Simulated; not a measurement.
A crystal relaxed with r2SCAN has space group Cmmm (No. 65) and a = 6.313 Å, b = 6.407 Å, c = 5.920 Å.

```json
{"atom": "Xx", "site": "4l", "x": "0.5000", "y": "0.0000", "z": "0.2569"}
{"atom": "Sn", "site": "2a", "x": "0.0000", "y": "0.0000", "z": "0.0000"}
{"atom": "O", "site": "8o", "x": "0.2003", "y": "0.0000", "z": "0.2664"}
{"atom": "O", "site": "4i", "x": "0.5000", "y": "0.8183", "z": "0.0000"}
{"atom": "Xx", "site": "2d", "x": "0.0000", "y": "0.0000", "z": "0.5000"}
{"atom": "O", "site": "4j", "x": "0.5000", "y": "0.8053", "z": "0.5000"}
```

With r2SCAN the gap is 2.09 eV and direct, at Γ. The HSE06 gap is direct at Γ: 3.27 eV. The PBE gap is direct at Γ: 1.40 eV. Meshes: r2SCAN 6×6×4, HSE06 4×4×4, PBE 6×6×4. r2SCAN's ε∞ is 4.0 along x and y, 4.3 along z.

**Question.** Which element is Xx?
A. Ge
B. C
C. Si
D. Pb

**Answer.** A. Xx is Ge: a 12-atom cell of SnGe3O8 built on the rutile structure (relaxed group Cmmm). Ge has 6 O at 1.89–1.92 Å; Sn has 6 O at 2.02–2.04 Å; O has 2 Ge at 1.87–1.89 Å and 1 Sn at 2.02 Å; O has 2 Ge at 1.92 Å and 1 Sn at 2.04 Å; Ge has 6 O at 1.87–1.96 Å; O has 3 Ge at 1.90–1.96 Å.

The calculation is spin-unpolarised, and the structure need not be a phase that has been made.

No spin-orbit coupling is included; it can move band edges with weight on the heavy atoms by tenths of an eV.

The meshes of the hybrids are coarse, so their gaps aren't converged to the digits shown.

For a response run the program warns that the ground state's bands aren't all converged, so ε∞ carries an extra error.

Run times: 7 timed runs behind this (inputs of 12 atoms) took 5.9 to 98 s of wall time each (median 16 s), on one NVIDIA H100 GPU, with 2 threads of AMD EPYC 7R13 (Zen 3). For example: r2SCAN single point, 5.9 s; PBE band structure, 9.1 s; r2SCAN relaxation, 11 s; PBE relaxation, 16 s; HSE06 single point, 81 s. Each time covers all that its run computed. The hosts were shared with other jobs. The program was a development build.
